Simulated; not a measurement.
# Graphite under PBE: convergence with the Gaussian smearing

Aim: find which Gaussian smearing width is enough for energy and pressure. The geometry was relaxed under PBE beforehand and stays fixed; 7 values are run, from 0.01 to 1.0 eV. Wanted are the values from which on the energy stays within 10 and 1 meV/atom, and the pressure within 0.5 GPa, of the narrowest run. Within the series other settings stay, but some runs also write fields, which adds to their time. Spin polarisation is left out.

Computed with an electronic-structure code (DFT PBE, plane waves with PAW, scalar-relativistic, unless a step says otherwise).

1 further run of the same task is left out (set aside as unsound or not needed).

### 1 Starting point

The structure is hexagonal, space group P6_3/mmc (No. 194). The conventional cell has a = 2.467 Å, b = 2.467 Å, c = 8.527 Å, α = 90.00°, β = 90.00°, γ = 120.00°. C (site symmetry -6m2) has 3 C at 1.42 Å as nearest neighbours.

As a file:

```
CELL_PARAMETERS angstrom
2.46657 0.00000 0.00000
-1.23328 2.13611 0.00000
0.00000 0.00000 8.52674
ATOMIC_POSITIONS crystal
C 0.00000 0.00000 0.25000
C 0.00000 0.00000 0.75000
C 0.33333 0.66667 0.25000
C 0.66667 0.33333 0.75000
```

### 2 With a width of 0.01 eV

The run at 0.01 eV.

input.yaml

```yaml
crystal:
  lattice:
    - [2.4665665061, 0.0, 0.0]
    - [-1.2332832531, 2.1361092544, 0.0]
    - [0.0, 0.0, 8.5267424969]
  atoms:
    - { symbol: C, position: [1.0, 1.0, 0.25] }
    - { symbol: C, position: [0.0, 0.0, 0.75] }
    - { symbol: C, position: [0.3333333333, 0.6666666667, 0.25] }
    - { symbol: C, position: [0.6666666667, 0.3333333333, 0.75] }
hamiltonian:
  xc: pbe
  pseudopotentials:
    kind: paw
    paw:
      C: "pseudopotentials/C.paw"
basis:
  ecutwfc: 420
  fft_grid_basis: typed
kpoints:
  mp_grid: { grid: [15, 15, 4], shift: [0, 0, 0] }
magnetization:
  spin_polarized: false
scf:
  occupations: { method: gaussian, width: 0.01 }
  lower_state_search: "off"
output:
  stress: true
```

Command:

```
> dft run input.yaml --threads 1 --pin off --max-ram 3584MiB --backend cpu --events-out ev --progress --plain --runs-dir out
```

### 3 With a width of 0.03 eV

The run at 0.03 eV.

input.yaml: that of step 2 with these lines changed.

```diff
@@ -24,3 +24,3 @@
 scf:
-  occupations: { method: gaussian, width: 0.01 }
+  occupations: { method: gaussian, width: 0.03 }
   lower_state_search: "off"
@@ -28 +28,5 @@
   stress: true
+  write_density: true
+  write_potential: true
+  elf: true
+  volumetric_format: npy
```

### 4 With a width of 0.1 eV

The run at 0.1 eV.

input.yaml: that of step 3 with these lines changed.

```diff
@@ -24,3 +24,3 @@
 scf:
-  occupations: { method: gaussian, width: 0.03 }
+  occupations: { method: gaussian, width: 0.1 }
   lower_state_search: "off"
@@ -28,5 +28 @@
   stress: true
-  write_density: true
-  write_potential: true
-  elf: true
-  volumetric_format: npy
```

### 5 With a width of 0.2 eV

The run at 0.2 eV.

input.yaml: that of step 4 with these lines changed.

```diff
@@ -24,3 +24,3 @@
 scf:
-  occupations: { method: gaussian, width: 0.1 }
+  occupations: { method: gaussian, width: 0.2 }
   lower_state_search: "off"
@@ -28 +28,5 @@
   stress: true
+  write_density: true
+  write_potential: true
+  elf: true
+  volumetric_format: npy
```

### 6 With a width of 0.3 eV

The run at 0.3 eV.

input.yaml: that of step 5 with these lines changed.

```diff
@@ -24,3 +24,3 @@
 scf:
-  occupations: { method: gaussian, width: 0.2 }
+  occupations: { method: gaussian, width: 0.3 }
   lower_state_search: "off"
@@ -28,5 +28 @@
   stress: true
-  write_density: true
-  write_potential: true
-  elf: true
-  volumetric_format: npy
```

### 7 With a width of 0.6 eV

The run at 0.6 eV.

input.yaml: that of step 6 with these lines changed.

```diff
@@ -24,3 +24,3 @@
 scf:
-  occupations: { method: gaussian, width: 0.3 }
+  occupations: { method: gaussian, width: 0.6 }
   lower_state_search: "off"
```

### 8 With a width of 1.0 eV

The run at 1.0 eV.

input.yaml: that of step 7 with these lines changed.

```diff
@@ -24,3 +24,3 @@
 scf:
-  occupations: { method: gaussian, width: 0.6 }
+  occupations: { method: gaussian, width: 1.0 }
   lower_state_search: "off"
```

(Steps that only read results are left out.)

**Question.** What will these runs give?

As calculated:

| quantity | value |
| --- | --- |
| E(σ → 0) stays within 10 meV/atom of 0.01 eV | up to 1.0 eV |
| E(σ → 0) stays within 1 meV/atom | up to 0.6 eV |
| pressure stays within 0.5 GPa | up to 1.0 eV |
| pressure at 0.01 eV | 0.00 GPa |

**Reading.** The far end, 1.0 eV, lies +2.0 meV/atom and +0.1 GPa from the yardstick. Over the range F shifts by -7.4 meV/atom, while E(σ → 0) shifts by +2.0. In theory F falls as the square of the width under this scheme, but here the ratio is not steady: the mesh at narrow widths, or a density of states that varies over the wide ones, can both cause that. The mesh (15×15×4) is fixed, so the narrowest widths carry a k-point error of their own. The cell taken over is 27 % larger than the measured one (8.82 Å³/atom, COD); without dispersion its layers, chains or molecules have drifted apart, so it no longer stands for the bulk solid.

Time and hardware: 8 timed runs behind this (inputs of 4 atoms) took 2.5 to 3.4 s of wall time each (median 3.1 s), on one thread of Intel Xeon Platinum 8259CL (Skylake/Cascade Lake). The hosts were shared with other jobs. The program was a development build.
